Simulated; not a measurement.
Theory: DFT PBE, scalar-relativistic, plane waves, PAW. Cutoff 420 eV, Γ-centred meshes of about 0.25 Å⁻¹ or finer for metals and 0.3 Å⁻¹ for insulators (2π included), Gaussian smearing. No spin polarisation.

This relaxed Cd₂SbO₂ cell comes from a structure search over trial cells.

```
CELL_PARAMETERS angstrom
3.17036 0.00000 0.00000
0.00000 3.17036 0.00000
0.00000 0.00000 8.95932
ATOMIC_POSITIONS crystal
Cd 0.50000 0.50000 0.33152
Cd 0.00000 0.00000 0.65841
Sb 0.00000 0.00000 0.00311
O 0.00000 0.00000 0.24891
O 0.50000 0.50000 0.57806
```

Wave vectors count in units of this cell's reciprocal vectors.

Task: Does it survive phonon and random-displacement tests?

Result: No. The phonons on a 2×2×1 q mesh of the computed 5-atom cell go imaginary, to 177i cm⁻¹ at q = (-0.50, -0.50, 0.00). (Phonon run: 10×10×4 k mesh, Gaussian smearing of 0.10 eV.) With atoms moved at random and symmetry off, it falls by 22 meV/atom into Pm (No. 6). Conventional cell: a = 4.560 Å, b = 4.442 Å, c = 9.106 Å, β = 94.3°. Cd on its first site is surrounded by 5 O at 2.27–2.39 Å; around Cd on its second site lie 3 O at 2.24–2.28 Å and 2 O at 2.44–2.45 Å; Sb on its first site is surrounded by 1 Cd at 2.90 Å, 2 Sb at 2.94 Å and 1 O at 2.96 Å; around O on its first site lie 1 Sb at 2.08 Å and 4 Cd at 2.39–2.45 Å; 6 more sites not described.

```
Cd Sb O
1.0
     4.56025    0.00000    0.00000
     0.00000    4.44242    0.00000
    -0.67788    0.00000    9.08084
Cd Sb O
4 2 4
Direct
  0.49459 0.50000 0.33042
  0.99313 0.00000 0.33193
  0.04585 0.50000 0.66299
  0.54346 0.00000 0.63023
  0.98521 0.50000 0.97812
  0.40695 0.00000 0.00553
  0.47733 0.00000 0.23431
  0.99024 0.50000 0.30285
  0.52844 0.50000 0.58080
  0.03480 0.00000 0.58282
```

Spin–orbit coupling, which can matter for Sb, is left out. An odd number of electrons in the primitive cell allows no gap without spin; a larger cell or a magnetic state could open one. Phonons of metals hang on the k mesh and the smearing.

Wall time of the runs, where recorded: PBE cell relaxation (2 runs, 5 to 10 atoms), 71 to 85 s each on 1 to 4 threads; PBE phonon run, 3.8 min on 3 threads. They ran on Intel Xeon 6975P-C (Granite Rapids). Launch command of the longest: `dft run input.yaml --threads 3 --pin off --max-ram 7680MiB --backend cpu --events-out ev --progress --plain --runs-dir out`. The times give a sense of scale, and aren't a controlled comparison. The hosts were shared with other jobs. The program was a development build.
